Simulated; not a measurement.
Input and output of a relaxation of cell and atoms on a 12-atom cell of HfGe3O8 built on tetragonal HfO2 (relaxed group Pmm2) (PBEsol). The starting cell comes from a relaxation with PBE.

input.yaml:
```yaml
crystal:
  lattice:
    - [3.7043663294, 0.0, 0.0]
    - [0.0, 6.0716918364, 0.0]
    - [0.0, 0.0, 6.3365987572]
  atoms:
    - { symbol: Ge, position: [0.5, 0.2533325202, 0.5653971803] }
    - { symbol: Hf, position: [0.0, 0.0, -0.0527419055] }
    - { symbol: O, position: [0.5, 0.0, 0.4069311879] }
    - { symbol: O, position: [0.0, 0.274695922, 0.1033753864] }
    - { symbol: O, position: [0.0, 0.2572798074, 0.6688713377] }
    - { symbol: O, position: [0.5, 0.0, 0.814194972] }
    - { symbol: Ge, position: [0.5, 0.7466674798, 0.5653971803] }
    - { symbol: Ge, position: [0.0, 0.5, -0.0744227849] }
    - { symbol: O, position: [0.5, 0.5, 0.407377803] }
    - { symbol: O, position: [0.0, 0.725304078, 0.1033753864] }
    - { symbol: O, position: [0.0, 0.7427201926, 0.6688713377] }
    - { symbol: O, position: [0.5, 0.5, 0.8233729186] }
kpoints:
  mp_grid: { grid: [6, 4, 4] }
hamiltonian:
  xc: pbesol
scf:
  occupations: { method: fermi_dirac, width: 0.02 }
relax:
  f_tol: 0.005
  cell: {}
```

Wall time 33 s on 1 × NVIDIA H100 80GB HBM3 with 2 threads of AMD EPYC 7R13 Processor (Zen 3), with other jobs on the host; peak host memory 1.2 GiB.

What the program printed (shortened):
```
Functional definition: PBEsol
Crystal: 12 atoms, lattice volume = 142.521 Å³
Basis set: ecut = 420 eV, 2781 PW (Γ)
Bands: 70, of which v1, the nominal top of the filled ones, is band 58 counted from 1 (57 counted from 0)
Symmetry: 4 space group operations
Space group: Pmm2 (ITA 25)
k-points: 36 of 96 (time reversal used)
relax step 1: F+E_penalty+E_count = -32848.31706884 eV  max|allowed force component| = 3.074e-1 eV/Å  Δτ_max = 0.0000 Å  P = -5.703 GPa  Ω = 142.521 Å³
relax step 2: F+E_penalty+E_count = -32848.46078077 eV  max|allowed force component| = 3.246e-1 eV/Å  Δτ_max = 0.1002 Å  P = -0.651 GPa  Ω = 133.608 Å³
relax step 3: F+E_penalty+E_count = -32848.49733494 eV  max|allowed force component| = 3.689e-1 eV/Å  Δτ_max = 0.0299 Å  P = +1.050 GPa  Ω = 130.690 Å³
relax step 4: F+E_penalty+E_count = -32848.51766291 eV  max|allowed force component| = 2.308e-1 eV/Å  Δτ_max = 0.0394 Å  P = +1.005 GPa  Ω = 129.034 Å³
relax step 5: F+E_penalty+E_count = -32848.53435776 eV  max|allowed force component| = 7.797e-2 eV/Å  Δτ_max = 0.0555 Å  P = +0.145 GPa  Ω = 127.683 Å³
relax step 6: F+E_penalty+E_count = -32848.54043493 eV  max|allowed force component| = 5.932e-2 eV/Å  Δτ_max = 0.0280 Å  P = +0.235 GPa  Ω = 126.670 Å³
relax step 7: F+E_penalty+E_count = -32848.53875141 eV  max|allowed force component| = 4.227e-2 eV/Å  Δτ_max = 0.0088 Å  P = -0.159 GPa  Ω = 127.154 Å³
[…]
relax step 16: F+E_penalty+E_count = -32848.51724155 eV  max|allowed force component| = 2.391e-3 eV/Å  Δτ_max = 0.0008 Å  P = +0.004 GPa  Ω = 125.385 Å³
relax step 17: F+E_penalty+E_count = -32848.51030612 eV  max|allowed force component| = 2.480e-3 eV/Å  Δτ_max = 0.0000 Å  P = -0.065 GPa  Ω = 125.385 Å³  (SCF on a basis re-selected at this cell)
relax step 18: F+E_penalty+E_count = -32848.51204647 eV  max|allowed force component| = 4.681e-3 eV/Å  Δτ_max = 0.0073 Å  P = -0.005 GPa  Ω = 125.096 Å³
relax step 19: F+E_penalty+E_count = -32848.51037803 eV  max|allowed force component| = 4.759e-3 eV/Å  Δτ_max = 0.0000 Å  P = -0.013 GPa  Ω = 125.096 Å³  (SCF on a basis re-selected at this cell)
relax step 20: F+E_penalty+E_count = -32848.51074883 eV  max|allowed force component| = 3.968e-3 eV/Å  Δτ_max = 0.0017 Å  P = +0.009 GPa  Ω = 125.033 Å³
relax step 21: F+E_penalty+E_count = -32848.51040565 eV  max|allowed force component| = 3.909e-3 eV/Å  Δτ_max = 0.0000 Å  P = +0.008 GPa  Ω = 125.033 Å³  (SCF on a basis re-selected at this cell)
SCF converged after 5 iterations
Free energy (F): -32848.510406 eV
Fermi energy:    11.123956 eV
--- Forces (eV/Å), atoms counted from 1 ---
  atom   1  Ge      0.00000    -0.00377    -0.00391
  atom   2  Hf      0.00000      0.00000      0.00189
  atom   3  O       0.00000      0.00000      0.00249
  atom   4  O       0.00000      0.00193    -0.00098
  atom   5  O       0.00000    -0.00084      0.00130
  atom   6  O       0.00000      0.00000      0.00120
  atom   7  Ge      0.00000      0.00377    -0.00391
  atom   8  Ge      0.00000      0.00000      0.00205
  atom   9  O       0.00000      0.00000      0.00059
  atom  10  O       0.00000    -0.00193    -0.00098
  atom  11  O       0.00000      0.00084      0.00130
  atom  12  O       0.00000      0.00000    -0.00102
--- Stress (GPa, compression-positive) ---
        0.000049       0.000000       0.000000
        0.000000       0.016191       0.000000
        0.000000       0.000000       0.007421
  P = ⅓ Tr σ = 0.0079 GPa (0.079 kbar)
--- Relaxed structure (17 steps of the walk, 17 accepted, 4 SCFs on fresh bases) ---
  F+E_penalty+E_count = -32848.51040565 eV   max|allowed force component| = 3.909e-3 eV/Å
  cell:  # Å, volume = 125.0327 Å³
    - [3.611638, 0.000000, 0.000000]
    - [0.000000, 6.144550, 0.000000]
    - [0.000000, 0.000000, 5.634159]
  atoms:
    - { symbol: Ge, position: [0.500000, 0.252741, 0.543563] }
    - { symbol: Hf, position: [0.000000, 0.000000, -0.021346] }
    - { symbol: O, position: [0.500000, 0.000000, 0.360020] }
    - { symbol: O, position: [0.000000, 0.277010, 0.139947] }
    - { symbol: O, position: [0.000000, 0.254167, 0.662882] }
    - { symbol: O, position: [0.500000, 0.000000, 0.813270] }
    - { symbol: Ge, position: [0.500000, 0.747259, 0.543563] }
    - { symbol: Ge, position: [0.000000, 0.500000, -0.054605] }
    - { symbol: O, position: [0.500000, 0.500000, 0.377837] }
    - { symbol: O, position: [0.000000, 0.722990, 0.139947] }
    - { symbol: O, position: [0.000000, 0.745833, 0.662882] }
    - { symbol: O, position: [0.500000, 0.500000, 0.832040] }
```

In 17 steps the volume changed by -12.3 %; between the first SCF and the last, each on a basis chosen for its cell, the energy fell by 16.1 meV an atom. At the end: space group Pmm2 (No. 25), orthorhombic; conventional cell a = 3.612 Å, b = 6.145 Å, c = 5.634 Å, 10.42 Å³ an atom. Around Ge lie 6 O at 1.78–2.22 Å; around Hf lie 6 O at 1.93–2.37 Å; around O lie 2 Ge at 1.87 Å; around O lie 1 Ge at 1.75 Å and 1 Hf at 1.93 Å; around O lie 3 Ge at 1.93–2.19 Å and 1 Hf at 2.37 Å; around O lie 2 Hf at 2.03 Å and 2 Ge at 2.17 Å; around Ge lie 6 O at 1.75–2.19 Å; around O lie 2 Ge at 1.78 Å (further sites aren't listed).

Note: simulated data, non-magnetic, for a generated structure that need not be the stable one.
